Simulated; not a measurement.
This Al₃CrN₄ structure is the end of a relaxation. The cell was found from a structure generator's guess, not taken from experiment.

These are results of DFT PBE, scalar-relativistic, plane waves, PAW, not measurements. Cutoff 420 eV, Γ-centred mesh, Gaussian smearing, collinear spin.

```yaml
crystal:
  lattice:
    - [4.43618, 0.00000, 0.00000]
    - [0.00000, 4.43618, 0.00000]
    - [0.00000, 0.00000, 4.43618]
  atoms:
    - { symbol: Al, position: [0.00000, 0.50000, 0.50000] }
    - { symbol: Al, position: [0.50000, 0.00000, 0.50000] }
    - { symbol: Al, position: [0.50000, 0.50000, 0.00000] }
    - { symbol: Cr, position: [0.00000, 0.00000, 0.00000] }
    - { symbol: N, position: [0.25430, 0.25430, 0.74570] }
    - { symbol: N, position: [0.25430, 0.74570, 0.25430] }
    - { symbol: N, position: [0.74570, 0.25430, 0.25430] }
    - { symbol: N, position: [0.74570, 0.74570, 0.74570] }
```

The zero of energy is the elements' standard structures at the same level (N₂ as a molecule); no fitted shifts are applied.

Problem. Find its symmetry and describe it.

Solution. P-43m (No. 215), with Al and Cr ordered on zinc blende sites. Conventional cell: a = 4.436 Å. Around Al lie 4 N at 1.91 Å; around Cr lie 4 N at 1.95 Å; around N lie 3 Al at 1.91 Å and 1 Cr at 1.95 Å.

Problem. How far does it lie from the elements in energy?

Solution. −0.95 eV/atom.

Problem. Is it a metal?

Solution. Yes, bands cross the Fermi level on the 8×8×8 mesh.

Problem. Which magnetic moments does it keep?

Solution. 0.37 μB per atom net, the space between the atoms included; by site: Cr 2.2 μB.

The last run used collinear spin, an 8×8×8 mesh for its 8-atom cell and Gaussian smearing of 0.10 eV. The magnetic state reached may not be the lowest. A structure relaxed within its symmetry needn't be a true minimum. Another cell of Al3CrN4 relaxed alike, in I4/mmm, lies 17 meV/atom lower, so this cell isn't the stable form at this level.

Wall times with 8 atoms in the input, where recorded: PBE single point, 8.7 s; PBE cell relaxation (3 runs), 40 s to 2.4 min each. They ran on one thread of Intel Xeon Platinum 8259CL (Skylake/Cascade Lake). Launch command: `dft run input.yaml --threads 1 --pin off --max-ram 2560MiB --backend cpu --events-out ev --progress --plain --runs-dir out`. The times give a sense of scale, and aren't a controlled comparison. The hosts were shared with other jobs. The program was a development build.
